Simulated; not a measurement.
Method: DFT PBE, scalar-relativistic, plane waves, PAW. All cells share a 420 eV cutoff and Γ-centred k meshes spaced at most about 0.3 Å⁻¹ (about 0.25 or finer for metals, 2π included). No spin polarisation.

Formation energies are uncorrected and refer to the elements' standard structures at the same level (O₂ as a molecule).

These are static total energies at zero pressure. Larger cells and other orderings weren't all tried, so the list isn't exhaustive. Spin–orbit coupling, which can matter for Hf, is left out.

A search for Hf3Si2O gave 5 distinct relaxed structures. Coordination counts Hf or Si atoms around O (for each partner element, those within 1.25 times its shortest distance or 1.15 times the sum of covalent radii, where it is the nearest in units of that sum or under 1.3; the shortest distance is added where it exceeds 1.18 times the sum of covalent radii). Cells relaxed within their symmetry can be saddle points.

Task: What is the best candidate for Hf3Si2O?

Result: The one with space group P-3m1 (No. 164), reached from: Ba2H3I type (P-3m1). It has a = 3.625 Å, c = 8.856 Å, 16.8 Å³/atom, no gap on the mesh. Hf on a site of symmetry 3m has 3 O at 2.41 Å, 3 Si at 2.65 Å and 3 Hf at 3.18 Å; around Hf on a site of symmetry -3m lie 6 Si at 2.64 Å; Si has 6 Hf at 2.64–2.65 Å; O is surrounded by 6 Hf at 2.41 Å. Its energy over the elements is −0.95 eV/atom. A negative formation energy is needed for stability but isn't enough: competing phases decide. An observed structure of this formula, if there is one, may be missing.

```xyz
6
Lattice="3.6250 0.0000 0.0000 -1.8125 3.1393 0.0000 0.0000 0.0000 8.8559" Properties=species:S:1:pos:R:3 pbc="T T T"
Hf    1.8125    1.0464    1.1973
Hf    0.0000    2.0929    7.6586
Hf    0.0000    0.0000    4.4279
Si    1.8125    1.0464    6.0349
Si    0.0000    2.0929    2.8210
O     0.0000    0.0000    0.0000
```

Task: How much higher is the P6/mmm structure with 22.3 Å³/atom and coordination O 12 from 3.7 Å (reached from: PrCo3Ni2 type (P6/mmm))?

Result: 1.33 eV/atom. It has no gap on its mesh.

Task: How much higher is the R-3m structure with 16.2 Å³/atom and coordination O 6 (reached from: Er2AlFe3 type (R-3m))?

Result: 104 meV/atom. It has no gap on its mesh. It holds Si–Si pairs (shortest 2.23 Å).
